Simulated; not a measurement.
# From the elastic tensor of BBr$_{3}$ to moduli and sound speeds

All numbers below come from DFT PBE, scalar-relativistic, plane waves, PAW. Settings: 420 eV plane-wave cutoff, Γ-centred 6×6×4 mesh, fixed occupations. No spin polarisation.

Space group P6_3/m (No. 176), hexagonal, a = 7.049 Å, c = 7.922 Å. B has 3 Br at 1.91 Å; Br is surrounded by 1 B at 1.91 Å.

The cell was found by a structure search, and a cell as deposited in COD relaxes into it. No dispersion correction is applied, so modes and constants that involve weak contacts between layers, chains or molecules come out too soft.

Relaxed-ion constants (GPa, on the Cartesian axes of the calculation):
```
2.1 0.6 0.6 0.0 0.0 0.0
0.6 2.1 0.6 0.0 0.0 0.0
0.6 0.6 1.4 0.0 0.0 0.0
0.0 0.0 0.0 0.3 0.0 0.0
0.0 0.0 0.0 0.0 0.3 0.0
0.0 0.0 0.0 0.0 0.0 0.8
```

Density 2.440 g/cm³; 8 atoms in 340.94 Å³.

With S = C⁻¹: B_V = (C11+C22+C33+2(C12+C13+C23))/9, G_V = (C11+C22+C33−C12−C13−C23+3(C44+C55+C66))/15, 1/B_R = S11+S22+S33+2(S12+S13+S23), 15/G_R = 4(S11+S22+S33−S12−S13−S23)+3(S44+S55+S66); Hill is their mean. Then v_l = √((B+4G/3)/ρ), v_t = √(G/ρ), v_m = [(2/v_t³+1/v_l³)/3]^(−1/3) and Θ = (ħ/k_B)·v_m·(6π²n/V)^(1/3) for n atoms in the volume V; E = 9BG/(3B+G), ν = (3B−2G)/(2(3B+G)) and A^U = 5G_V/G_R + B_V/B_R − 6.

* Bulk modulus, Voigt / Reuss / Hill: 1.0 / 1.0 / 1.0 GPa
* Shear modulus, Voigt / Reuss / Hill: 0.5 / 0.4 / 0.5 GPa
* Young's modulus: 1 GPa
* Poisson ratio: 0.292
* Pugh ratio B/G: 2.07 (over 1.75, the rule of thumb for ductile)
* Universal anisotropy index: 1.08
* Longitudinal and transverse sound speeds: 821 and 445 m/s
* Debye temperature from the mean sound speed: 42 K

Run time: the PBE elastic-constant run behind this (8 atoms in its input) took 18 min (wall time) on one thread of Arm Neoverse V1, with a peak memory of 0.93 GiB. Launch command: `dft run input.yaml --threads 1 --pin off --max-ram 2560MiB --backend cpu --events-out ev --progress --plain --runs-dir out`. The host was shared with other jobs. The program was a development build.
